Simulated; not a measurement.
Level of theory: DFT PBE, scalar-relativistic, plane waves, PAW. Settings: cutoff 420 eV, Γ-centred meshes spaced at most about 0.3 Å⁻¹, and about 0.25 Å⁻¹ or finer for metals (2π included), Gaussian smearing. No spin polarisation in the final relaxations.

These are static total energies at zero pressure. All come from trial cells, and lower structures may exist.

Question: Order these relaxed structures of Zn3F by energy, lowest first, with the energy over the lowest of them.
1.

Space group Cmmm (No. 65). a = 2.670 Å, b = 5.025 Å, c = 8.613 Å, α = 90.00°, β = 90.00°, γ = 90.00°
```
atom  site  symmetry       x       y       z
  Zn    4l       mm2  0.5000  0.0000  0.7885
  Zn    2d       mmm  0.0000  0.0000  0.5000
   F    2a       mmm  0.0000  0.0000  0.0000
```

2.

Space group Pm-3m (No. 221). a = 3.955 Å, b = 3.955 Å, c = 3.955 Å, α = 90.00°, β = 90.00°, γ = 90.00°
```tsv
atom	site	symmetry	x	y	z
Zn	3c	4/mm.m	0.0000	0.5000	0.5000
F	1a	m-3m	0.0000	0.0000	0.0000
```

3.

Space group P6_3/mcm (No. 193). a = 5.086 Å, b = 5.086 Å, c = 5.345 Å, α = 90.00°, β = 90.00°, γ = 120.00°
```csv
atom,site,symmetry,x,y,z
Zn,6g,m2m,0.3918,0.3918,0.2500
F,2b,-3.m,0.0000,0.0000,0.0000
```

4.

Space group I4/mmm (No. 139). a = 3.744 Å, b = 3.744 Å, c = 8.483 Å, α = 90.00°, β = 90.00°, γ = 90.00°
```csv
atom,site,symmetry,x,y,z
Zn,2b,4/mmm,0.5000,0.5000,0.0000
Zn,4d,-4m2,0.0000,0.5000,0.2500
F,2a,4/mmm,0.0000,0.0000,0.0000
```

Answer: 1 (0 meV/atom), 3 (48 meV/atom), 4 (160 meV/atom), 2 (220 meV/atom). Forms: 1 Cmmm; 3 P6_3/mcm; 4 I4/mmm; 2 Pm-3m. Counting Zn atoms around F (those within 1.25 times the shortest such distance or 1.15 times the sum of covalent radii; the shortest distance is added where it is long for a bond): cell 1 has F 4 from 2.3 Å; cell 3 has F 6 from 2.4 Å; cell 4 has F 12 from 2.6 Å; cell 2 has F 12 from 2.8 Å.

In Cmmm, I4/mmm, Pm-3m an odd number of electrons in the primitive cell allows no gap without spin; a larger cell or a magnetic state could open one. Cells relaxed within their symmetry can be saddle points. Some structure types and database cells were kept out of the candidates from the start, so a known form may be missing.

Timing: 4 of the runs behind this (PBE cell relaxation; inputs of 4 to 8 atoms) took 27 s to 9.4 min of wall time each, on one thread of Arm Neoverse V1. Launch command: `dft run input.yaml --threads 1 --pin off --max-ram 2560MiB --backend cpu --events-out ev --progress --plain --runs-dir out`. The hosts were shared, so the times are rough. The program was a development build.
